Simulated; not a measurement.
An input:

```yaml
crystal:
  lattice:
    - [-3.0890837434, 3.1320708276, 1.6457271318]
    - [3.1320708276, -3.0890837434, 1.6457271318]
    - [3.0636776652, 3.0636776652, -1.5669962083]
  atoms:
    - { symbol: Bi, position: [0.0004446305, 0.9995553695, 0.0] }
    - { symbol: Bi, position: [0.7495553695, 0.2504446305, 0.5] }
hamiltonian:
  xc: lda
  pseudopotentials:
    kind: paw_fr
    paw:
      Bi: "pseudopotentials/Bi.paw"
basis:
  ecutwfc: 420
  fft_grid_basis: typed
kpoints:
  mp_grid: { grid: [11, 11, 7], shift: [0, 0, 0] }
magnetization:
  noncollinear: true
  spin_orbit: true
scf:
  occupations: { method: fermi_dirac, width: 0.1 }
```

Terminal output

```
Warning: the record states the generating functional pbe (its physics header spells it `PBE`), which answers neither for hamiltonian.xc's functional nor for the lda family's — results may be inconsistent (PPs are generated against a specific XC)
Engine: dft, x86_64-unknown-linux-gnu
Pseudopotentials: kind: paw_fr
Pseudopotential: Bi, paw_fr, valence charge 15, recommended cutoff 420 eV (normal) 
Functional definition: SPW92
  exchange = slater_x
  correlation = pw_c
non-collinear run that drives no moment, with spin-orbit: no starting moment large enough to seed its density (crystal.atoms[].spin), no starting occupations that ask for one, no magnetisation constraint and no magnetic field, so the semilocal B_xc is pinned to zero
Crystal: 2 atoms, lattice volume = 63.153 Å³
Basis set: ecut = 420 eV, 1247 PW (Γ)
Bands: 38, of which v1, the nominal top of the filled ones, is band 30 counted from 1 (29 counted from 0)
Symmetry: 4 space group operations + 4 with time reversal
Magnetic group: BNS 15.86 (UNI 93), of the structure as read, at distance tolerance 4.0e-5 Å
k-points: 234 of 847
Projection manifold: j_resolved (fully-relativistic pseudo-atomic orbitals)
Non-local potential: Bi, projectors of the file, l = 0: 2, l = 1: 4, l = 2: 4, l = 3: 4
PAW form: soft (Blöchl's): semilocal exchange-correlation on the pseudo side does not see the compensation charge
PAW frozen core: Bi, regenerated for the run's functional, and the local potential with it (the file was generated under x = pbe(κ = 0.804, μ = 0.2195149727645171), c = pbe(β = 0.06672455060314922))
PAW one-centre angular grid: Bi, 590 points (default); XC on 64 Gauss nodes
Initial density: superposition of atomic densities (chi_scale 0.1, normalization cell)
Initial wavefunctions: pseudopotential atomic-orbital guess
Functional: x = slater, c = lda
SCF iter   1: F=—  HF=-24251.511650 eV  |F-HF|=—  |Δ(HF+E_count)|=         —  Δρ=8.46e-3  dr2=4.22e-2  dr2_m=0.00e0 (ungated)  ethr=3.10e-3  |M|=0.00e0 ∫|m|=0.00e0 μB  |m|>n=0.0e0 m-floor=0.0e0 τ_xc=0.0e0  β_m=0.30  ⟨swp⟩=8.8  Hψ=24559  notcnv=0  defer=38
spin=Noncollinear: Kerker preconditioning applied to the charge; magnetization (m_x, m_y, m_z) channels mix plain (no charge-response kernel on spin).
SCF iter   2: F=—  HF=-24251.506861 eV  |F-HF|=—  |Δ(HF+E_count)|=   4.79e-3  Δρ=6.37e-3  dr2=2.48e-2  dr2_m=0.00e0 (ungated)  ethr=1.41e-4  |M|=0.00e0 ∫|m|=0.00e0 μB  |m|>n=0.0e0 m-floor=0.0e0 τ_xc=0.0e0  β_m=0.65  ⟨swp⟩=1.2  Hψ=5428  notcnv=0  defer=34
SCF iter   3: F=—  HF=-24251.501510 eV  |F-HF|=—  |Δ(HF+E_count)|=   5.35e-3  Δρ=1.35e-3  dr2=1.50e-3  dr2_m=0.00e0 (ungated)  ethr=8.28e-5  |M|=0.00e0 ∫|m|=0.00e0 μB  |m|>n=0.0e0 m-floor=0.0e0 τ_xc=0.0e0  β_m=0.82  ⟨swp⟩=2.0  Hψ=7727  notcnv=0  defer=34
SCF iter   4: F=—  HF=-24251.501249 eV  |F-HF|=—  |Δ(HF+E_count)|=   2.61e-4  Δρ=4.31e-4  dr2=6.50e-5  dr2_m=0.00e0 (ungated)  ethr=5.00e-6  |M|=0.00e0 ∫|m|=0.00e0 μB  |m|>n=0.0e0 m-floor=0.0e0 τ_xc=0.0e0  β_m=0.87  ⟨swp⟩=3.0  Hψ=7974  notcnv=0  defer=34
SCF iter   5: F=—  HF=-24251.501193 eV  |F-HF|=—  |Δ(HF+E_count)|=   5.61e-5  Δρ=1.16e-4  dr2=1.37e-5  dr2_m=0.00e0 (ungated)  ethr=2.17e-7  |M|=0.00e0 ∫|m|=0.00e0 μB  |m|>n=0.0e0 m-floor=0.0e0 τ_xc=0.0e0  β_m=0.94  ⟨swp⟩=2.0  Hψ=7868  notcnv=0  defer=34
SCF iter   6: F=—  HF=-24251.501192 eV  |F-HF|=—  |Δ(HF+E_count)|=   1.17e-6  Δρ=3.22e-5  dr2=1.06e-6  dr2_m=0.00e0 (ungated)  ethr=4.57e-8  |M|=0.00e0 ∫|m|=0.00e0 μB  |m|>n=0.0e0 m-floor=0.0e0 τ_xc=0.0e0  β_m=0.97  ⟨swp⟩=2.1  Hψ=5539  notcnv=0  defer=34
SCF iter   7: F=-24251.501192 eV  HF=-24251.501192 eV  |F-HF|=3.90e-9  |Δ(HF+E_count)|=   1.65e-7  Δρ=5.07e-6  dr2=2.55e-8  dr2_m=0.00e0 (ungated)  ethr=3.33e-10  |M|=0.00e0 ∫|m|=0.00e0 μB  |m|>n=0.0e0 m-floor=0.0e0 τ_xc=0.0e0  ⟨swp⟩=2.0  Hψ=13303  notcnv=0
SCF 1 converged in 7 iterations: F = -24251.501192 eV  dr2 = 2.55e-8
SCF converged after 7 iterations
Magnetization: |M| = 0.0000 μB,  M = (+0.0000, +0.0000, +0.0000) μB
Absolute magnetization: 0.0000 μB (∫|m|)
  site 0: m = (+0.0000, +0.0000, +0.0000) μB, |m| = 0.0000 μB  (R = 1.32 Å)
  site 1: m = (+0.0000, +0.0000, +0.0000) μB, |m| = 0.0000 μB  (R = 1.32 Å)
Free energy (F): -24251.501192 eV
Harris-Foulkes:  -24251.501192 eV  (|F-HF|=3.90e-9)
Internal energy: -24251.459464 eV  (E = F + TS)
E sigma→0 (E₀):  -24251.480328 eV
Entropy (-TS):   -0.041728 eV (-20.864 meV/atom)
Fermi energy:    10.959291 eV
--- Per-component energies (eV) ---
  E_band       = -175.579829
  E_kinetic    = 611.341320
  E_local      = -2900.607949  (includes V_loc(G=0)·N_el)
  E_nonlocal   = 1129.237937
  E_hartree    = 928.420550
  E_xc         = -303.069240
  E_vxc        = -291.471038  (∫ρ·V_xc dr)
  E_paw        = -20787.317241  (= ΣΔE_a)
  E_vpaw       = -580.916007  (= ΣTr[D̂ρ^β])
  E_aug_tail   = -0.000921  (compensation charges beyond the density's cutoff)
  E_ewald      = -2929.515749
  E_core_change = 0.051830  (= ΣΔE_core)
  E_smearing   = -0.041728  (= −TS)
  E_closure    = -0.000000  (closes the sum)
  Σ components = -24251.501192   (vs F -24251.501192, Δ=0.00e0)
```

Run time: the run behind this (2 atoms in its input) needed 8.4 s (wall time) on 2 threads of AMD EPYC 9R45 (Zen 5). The host was shared, so the time is rough. The program was a development build.
